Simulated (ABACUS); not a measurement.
Input of an ABACUS 3.10.1 run:

The input run_abacus.py:

```python
"""ABACUS run from a structure file: ASE reads it, the script writes STRU, KPT and INPUT."""
import re
import subprocess
import spglib
from ase import Atoms
from ase.io import read
from ase.units import Bohr

atoms = read("CrN.cif")
cell, frac, numbers = spglib.standardize_cell((atoms.cell[:], atoms.get_scaled_positions(), atoms.numbers), to_primitive=True, symprec=1e-4)
atoms = Atoms(numbers=numbers, cell=cell, scaled_positions=frac, pbc=True)  # the primitive cell
atoms = atoms[(-atoms.numbers).argsort(kind="stable")]  # ABACUS lists atoms element by element
pseudo = {'Cr': 'Cr.upf', 'N': 'N.upf'}
orbital = {}
magmoms = [3.0, 0.0]
kmesh = [8, 8, 8]
params = {
    'suffix': 'CrN',
    'calculation': 'scf',
    'basis_type': 'pw',
    'pseudo_dir': './',
    'symmetry': 1,
    'dft_functional': 'pbe',
    'ecutwfc': 95,
    'pseudo_rcut': 7,
    'nspin': 2,
    'nbands': 16,
    'ks_solver': 'dav',
    'smearing_method': 'fd',
    'smearing_sigma': 0.00367493,
    'scf_thr': 1e-08,
    'scf_nmax': 100,
    'mixing_type': 'broyden',
    'mixing_beta': 0.4,
    'cal_force': 1,
    'cal_stress': 1,
    'kpar': 4,
}

symbols = atoms.get_chemical_symbols()
elements = list(dict.fromkeys(symbols))
lines = ["ATOMIC_SPECIES"] + [f"{e} {atoms.get_masses()[symbols.index(e)]:.4f} {pseudo[e]}" for e in elements]
if orbital:
    lines += ["", "NUMERICAL_ORBITAL"] + [orbital[e] for e in elements]
lines += ["", "LATTICE_CONSTANT", f"{1 / Bohr:.10f}", "", "LATTICE_VECTORS"]
lines += [" ".join(f"{x:.10f}" for x in v) for v in atoms.cell]
lines += ["", "ATOMIC_POSITIONS", "Direct"]
for e in elements:
    lines += ["", e, "0.0", str(symbols.count(e))]
    for i, p in enumerate(atoms.get_scaled_positions(wrap=False)):
        if symbols[i] == e:
            mag = "" if magmoms is None else " mag " + " ".join(str(x) for x in (magmoms[i] if isinstance(magmoms[i], list) else [magmoms[i]]))
            lines.append(" ".join(f"{x:.10f}" for x in p) + " 1 1 1" + mag)
open("STRU", "w").write("\n".join(lines) + "\n")
open("KPT", "w").write("K_POINTS\n0\nGamma\n%d %d %d 0 0 0\n" % tuple(kmesh))
open("INPUT", "w").write("INPUT_PARAMETERS\n" + "".join(f"{k:<20s}{v}\n" for k, v in params.items()))

done = subprocess.run(['mpirun', '-np', '4', 'abacus'])
if done.returncode:
    raise SystemExit(done.returncode)
log = open("OUT.CrN/running_scf.log").read()
print("final energy (eV):", re.findall(r"FINAL_ETOT_IS (\S+)", log))
```

The input CrN.cif:

```cif
data_CrN
_cell_length_a 2.50869000
_cell_length_b 2.50869000
_cell_length_c 2.35816860
_cell_angle_alpha 90.00000000
_cell_angle_beta 90.00000000
_cell_angle_gamma 90.00000000
_space_group_name_H-M_alt 'P4/mmm'
_space_group_name_Hall '-P 4 2'
_space_group_IT_number 123
loop_
_space_group_symop_operation_xyz
'x,y,z'
'-x,-y,-z'
'-y,x,z'
'y,-x,-z'
'-x,-y,z'
'x,y,-z'
'y,-x,z'
'-y,x,-z'
'x,-y,-z'
'-x,y,z'
'-y,-x,-z'
'y,x,z'
'-x,y,-z'
'x,-y,z'
'y,x,-z'
'-y,-x,z'
loop_
_atom_site_label
_atom_site_type_symbol
_atom_site_symmetry_multiplicity
_atom_site_Wyckoff_symbol
_atom_site_fract_x
_atom_site_fract_y
_atom_site_fract_z
_atom_site_occupancy
Cr1 Cr 1 d 0.5000000000 0.5000000000 0.5000000000 1
N1 N 1 a 0.0000000000 0.0000000000 0.0000000000 1
```

Potentials or basis: PseudoDojo NC SR 0.4.1 PBE standard, plane waves.

Run with:

```sh
$ OMP_NUM_THREADS=1 python run_abacus.py > log
```

**Question.** Predict the absolute moment.

**Answer.** 0.95 μB per cell.

**Question.** Predict the net moment.

**Answer.** 0.72 μB per cell.

Stress tensor (GPa, compression positive):
```
 2.90  0.00  0.00
 0.00  2.90  0.00
 0.00  0.00 64.29
```

Caveat: a cell with one magnetic atom can't hold antiferromagnetic order, which such compounds often take.

Cost: the PBE single point behind this (2 atoms in its input) needed 32 s (wall time) on 4 MPI ranks of Intel Xeon Platinum 8259CL (Skylake/Cascade Lake). The host was shared with other jobs.
